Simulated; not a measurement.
**SnO2 with Ge replacing Sn: Gradients around a point defect**

Defect: Ge replacing Sn, neutral cell, 36 atoms; a supercell of SnO2 (rutile type, P4_2/mnm) built from a diffraction structure from the COD, with the ions relaxed around the defect (PBE).

Space group Pmmm (No. 47); a = 6.7005, b = 6.7005, c = 9.5595 Å.

```csv
site,Wyckoff,site symmetry,x,y,z
Ge,1a,mmm,0.0000,0.0000,0.0000
Sn2,2q,mm2,0.0000,0.0000,0.3284
Sn4,1f,mmm,0.5000,0.5000,0.0000
Sn5,2t,mm2,0.5000,0.5000,0.3327
Sn7,2s,mm2,0.5000,0.0000,0.1640
Sn8,1d,mmm,0.5000,0.0000,0.5000
Sn10,2r,mm2,0.0000,0.5000,0.1637
Sn11,1g,mmm,0.0000,0.5000,0.5000
O13,2i,2mm,0.2950,0.0000,0.0000
O14,4w,.m.,0.3055,0.0000,0.3323
O16,2k,2mm,0.8036,0.5000,0.0000
O17,4x,.m.,0.8068,0.5000,0.3312
O19,4v,m..,0.5000,0.3052,0.1664
O20,2p,m2m,0.5000,0.3061,0.5000
O22,4u,m..,0.0000,0.8126,0.1538
O23,2n,m2m,0.0000,0.8064,0.5000
```

One atom of each set is listed.

The numbers come from a DFT calculation (r2SCAN, plane waves and PAW, scalar-relativistic, 500 eV cutoff, Γ-centred 3×3×2 k-points, Fermi–Dirac smearing 0.01 eV).

V_zz is the principal component of the electric field gradient with the largest magnitude, η = (V_xx − V_yy)/V_zz and C_Q = eQV_zz/h.

Moments used: Q(73Ge) = -196.0 mb; Q(17O) = -25.58 mb. A dash for C_Q marks nuclei without such a moment.

The last gradient column comes from a run on the pure host: its own cell of 6 atoms at the same lattice, r2SCAN, 7×7×10 k-points, ions relaxed with PBE. Small differences can come from the two k-meshes.

Task: What gradients do the nuclei at and around the defect feel?

Result: The run is not spin-polarised.

```csv
site,atoms alike,distance (Å),V_zz (10²¹ V/m²),η,C_Q (MHz),V_zz (η) in the pure host
Ge,1,0.00,-3.36,0.83,15.9,Sn 5.65 (0.52)
O22,4,1.93,-11.69,0.37,7.23,-10.31 (0.12)
O13,2,1.98,-11.88,0.45,7.35,-10.31 (0.12)
Sn2,2,3.14,8.56,0.11,–,5.65 (0.52)
O16,2,3.60,-10.97,0.14,6.78,-10.31 (0.12)
Sn10,2,3.70,-6.42,0.04,–,5.65 (0.52)
Sn7,2,3.70,4.86,0.02,–,5.65 (0.52)
O14,4,3.78,-10.33,0.19,6.39,-10.31 (0.12)
O19,4,4.24,-10.48,0.15,6.48,-10.31 (0.12)
Sn8,1,5.84,5.66,0.53,–,5.65 (0.52)
O20,2,6.19,-10.29,0.11,6.37,-10.31 (0.12)
```

The nearest sites are listed, then the nearest (where missing) and the farthest of each element: 11 of 16 sites, with |V_zz| up to 10.76 on the others.

Against the pure host, among the host's own atoms, the gradient tensor moves most on Sn10 at 3.70 Å, by 4.72 along its most changed direction (V_zz from 5.65 to -6.42, now along another axis); on O20, the farthest listed (6.19 Å), it moves by 0.07. On Sn10 the largest value lies along another axis than in the host, so the two V_zz can't be compared directly.

The impurity has 6 O at 1.93–1.98 Å.

The defect repeats with the cell of 36 atoms, so it feels its images. O16, Sn10, Sn7, O19, Sn8 and O20 lie about as near to a second image as to the first, so V_zz and η there (zeros too) aren't those beside a lone defect. The relaxation keeps the site symmetry mmm of the start, so the impurity can't leave its site; a start off the site could end lower. Without spin–orbit coupling (the program notes it for Sn) the gradients can shift by some per cent, and by up to a factor of two, as the program warns. With these PAW files V_zz is typically within 2 to 3 % of all-electron values, but misses above 10 % occur on Sn.

Of two timed runs behind this (inputs of 6 to 36 atoms), the shorter took 49 s of wall time and the longer 99 s, on one thread of Arm Neoverse N1 or Intel Xeon Platinum 8488C (Sapphire Rapids). Launch command: `dft run input.yaml --threads 1 --pin off --max-ram 3072MiB --backend cpu --events-out ev --progress --plain --runs-dir out`. The machines were shared with other jobs. The program was a development build.
